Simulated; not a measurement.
**Energy ranking of Ga3BSb4 structures**

Method: DFT PBE, scalar-relativistic, plane waves, PAW. All cells share a 420 eV cutoff and Γ-centred k meshes spaced at most about 0.3 Å⁻¹ (about 0.25 or finer for metals, 2π included). No spin polarisation.

Energies over the elements count from the elements' standard structures at the same level, with no fitted energy shifts.

These are static total energies at zero pressure. Larger cells and other orderings weren't all tried, so the list isn't exhaustive. These runs have no spin–orbit coupling, which can matter for Sb.

Invented guesses were relaxed alike, and ends that match in structure were merged. ΔE counts from the first row. Coordination counts Sb atoms around B and Ga (those within 1.25 times the shortest such distance or 1.15 times the sum of covalent radii). The ends were matched against large subsets of the Crystallography Open Database and the Materials Project, so a missing match doesn't prove that a structure is unreported.

| # | reached from | type and space group | atoms | Å³/atom | coordination | ΔE (meV/atom) | gap on mesh (eV) | in databases |
| --- | --- | --- | --- | --- | --- | --- | --- | --- |
| 1 | Ga and B ordered on zinc blende sites | P-43m (No. 215) | 8 | 26.7 | Ga 4, B 4 | 0 | 0.00 | no match |
| 2 | Ga and B ordered on zinc blende sites | P-4m2 (No. 115) | 8 | 26.8 | Ga 4, B 4 | 16 | 0.00 | no match |
| 3 | Ga and B ordered on wurtzite sites | P3m1 (No. 156) | 8 | 26.9 | Ga 4, B 4 | 46 | 0.00 | no match |

The lowest: Space group P-43m (No. 215), cubic, a = 5.979 Å. Ga has 4 Sb at 2.67 Å; B is surrounded by 4 Sb at 2.38 Å; around Sb lie 1 B at 2.38 Å and 3 Ga at 2.67 Å. Its energy over the elements is +0.06 eV/atom. It can't be a ground state, since the elements alone are lower. An observed structure of this formula, if there is one, may be missing.

```xyz
8
Lattice="5.9793 0.0000 0.0000 0.0000 5.9793 0.0000 0.0000 0.0000 5.9793" Properties=species:S:1:pos:R:3 pbc="T T T"
Ga    2.9896    0.0000    0.0000
Ga    0.0000    0.0000    2.9896
Ga    0.0000    2.9896    0.0000
B     2.9896    2.9896    2.9896
Sb    4.3621    1.6172    4.3621
Sb    4.3621    4.3621    1.6172
Sb    1.6172    1.6172    1.6172
Sb    1.6172    4.3621    4.3621
```

The second: Space group P-4m2 (No. 115), tetragonal, a = 4.202 Å, c = 12.126 Å. Ga on a site of symmetry 2mm is surrounded by 4 Sb at 2.64–2.65 Å; Ga on a site of symmetry -4m2 has 4 Sb at 2.65 Å; B is surrounded by 4 Sb at 2.43 Å; Sb on its first site has 4 Ga at 2.64–2.65 Å; 1 more site not described. Counting Sb atoms around B and Ga, the first and the second both have Ga 4, B 4. Cells relaxed within their symmetry can be saddle points. Some structure types and database cells were kept out of the candidates from the start, so a known form may be missing.

All three structures keep the tetrahedral network expected of an octet III-V compound, so the ranking probably reflects how well each ordering absorbs the size mismatch between B and Ga. In the cubic cell every Sb has one B and three Ga neighbours, and can shift towards the small B atom. The layered tetragonal cell leaves some Sb bonded only to Ga, which concentrates B around the rest; its B–Sb bonds are longer, 2.43 against 2.38 Å, consistent with less complete relaxation. The wurtzite-derived cell lies higher still, but it may differ in B arrangement as well as stacking, so its energy can't be assigned to stacking alone.

Since GaSb is itself stable against its elements, the positive formation energy suggests an even stronger drive towards GaSb, boron and antimony. The zero gaps don't establish metallic behaviour: isovalent substitution leaves the octet count intact, and semilocal functionals strongly underestimate the gap of GaSb, so a narrow-gap semiconductor remains plausible. Configurational entropy could favour a dilute disordered alloy over any of these ordered cells.
